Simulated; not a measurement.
# Kick test of a cell of MoP₂

The cell was found from a structure generator's guess, not taken from experiment.

Theory: DFT PBE, scalar-relativistic, plane waves, PAW. Settings: cutoff 420 eV, Γ-centred mesh 10×10×6 on the computed 6-atom cell, Gaussian smearing of 0.10 eV; no spin polarisation.

The cell below (6 atoms, space group Cmc2_1 (No. 36)) is relaxed within its symmetry.

```
Mo P
1.0
     1.58084   -5.61431    0.00000
     1.58084    5.61431    0.00000
     0.00000    0.00000    5.00507
Mo P
2 4
Direct
  0.40652 0.59348 0.99898
  0.59348 0.40652 0.49898
  0.06942 0.93058 0.11741
  0.93058 0.06942 0.61741
  0.20195 0.79805 0.80061
  0.79805 0.20195 0.30061
```

For the test a repeat of it with 12 atoms (edges 5.01, 5.83, 6.32 Å) was strained at random (σ = 1.5 % a component), the atoms were moved at random (σ = 0.05 Å), and all was relaxed again on a coarse 4×4×4 mesh (in the run’s order of axes) with 0.20 eV smearing, with no symmetry imposed.

**Question.** Is the structure stable against such a distortion?

**Answer.** It returns, within 1 meV/atom of the unmoved cell on that mesh and with the same symmetry when read at 0.1 Å. No instability shows in this cell; modes of other wave vectors, which need another repeat, aren't tested.

Wall time of the runs, where recorded: PBE single point (12 atoms), 22 s; PBE cell relaxation (2 runs, 6 to 12 atoms), 2 to 3.4 min each. They ran on one thread of Intel Xeon at 2.7 GHz. This isn't a like-for-like benchmark. The hosts were shared, and the program was a development build.
